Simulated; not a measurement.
All numbers below come from DFT PBE, scalar-relativistic, plane waves, PAW. All cells share a 420 eV cutoff and Γ-centred k meshes spaced at most about 0.3 Å⁻¹ (about 0.25 or finer for metals, 2π included). Spin is collinear in cells that carry moments; the others ran without spin or lost their moments.

These are static total energies at zero pressure.

Two forms of VMo3S8 were relaxed alike.

A. (no moments)

```
V Mo S
1.0
     3.18821    1.84071    7.49712
    -3.18821    1.84071    7.49712
     0.00000   -3.68143    7.49712
V Mo S
1 3 8
Direct
  0.50000 0.50000 0.50000
  0.50000 0.00000 0.00000
  0.00000 0.50000 0.00000
  0.00000 0.00000 0.50000
  0.59386 0.10619 0.59386
  0.59386 0.59386 0.10619
  0.10619 0.59386 0.59386
  0.09640 0.09640 0.09640
  0.40614 0.89381 0.40614
  0.40614 0.40614 0.89381
  0.89381 0.40614 0.40614
  0.90360 0.90360 0.90360
```

B. (parallel moments up to 0.8 μB)

```
V Mo S
1.0
     3.18470    0.00000    0.00000
    -1.59235    2.75803    0.00000
     0.00000    0.00000   28.92589
V Mo S
1 3 8
Direct
  0.00000 0.00000 0.00000
  0.00000 0.00000 0.50000
  0.00000 0.00000 0.24485
  0.00000 0.00000 0.75515
  0.33333 0.66667 0.05142
  0.33333 0.66667 0.55401
  0.66667 0.33333 0.19084
  0.66667 0.33333 0.70114
  0.66667 0.33333 0.29886
  0.66667 0.33333 0.80916
  0.33333 0.66667 0.94858
  0.33333 0.66667 0.44599
```

Question: Which is lower in energy, and by how much?

Answer: B is lower, by 202 meV/atom. A has space group R-3m (No. 166), 22.0 Å³/atom and no gap on its mesh; B has space group P-6m2 (No. 187), 21.2 Å³/atom and no gap. Their magnetic states differ too, which can make part of the margin. In A, V is surrounded by 6 S at 2.37 Å and 6 Mo at 3.19 Å; around Mo lie 6 S at 2.42–2.43 Å, 2 V at 3.19 Å and 4 Mo at 3.19 Å; S on a site of symmetry m is surrounded by 1 V at 2.37 Å and 2 Mo at 2.42 Å; 1 more site not described. In B, V is surrounded by 6 S at 2.36 Å; Mo on a site of symmetry -6m2 has 6 S at 2.41 Å; around S on its first site lie 3 V at 2.36 Å; 4 more sites not described. Both come from invented guesses. Checks on A: imaginary modes at Γ (to 193i cm⁻¹). Checks on B: no imaginary mode at Γ (other wave vectors untested).

No dispersion correction is applied, so the spacing and binding between layers, chains or molecules are poorly described (R-3m, P-6m2), and this can change margins and order among such cells. In R-3m an odd number of electrons in the primitive cell allows no gap without spin; a larger cell or a magnetic state could open one. No Hubbard U is applied to the 3d shell of V. The magnetic state reached may not be the lowest. Cells relaxed within their symmetry can be saddle points. Some candidate types were left out of the draw beforehand, so a known form may be missing.
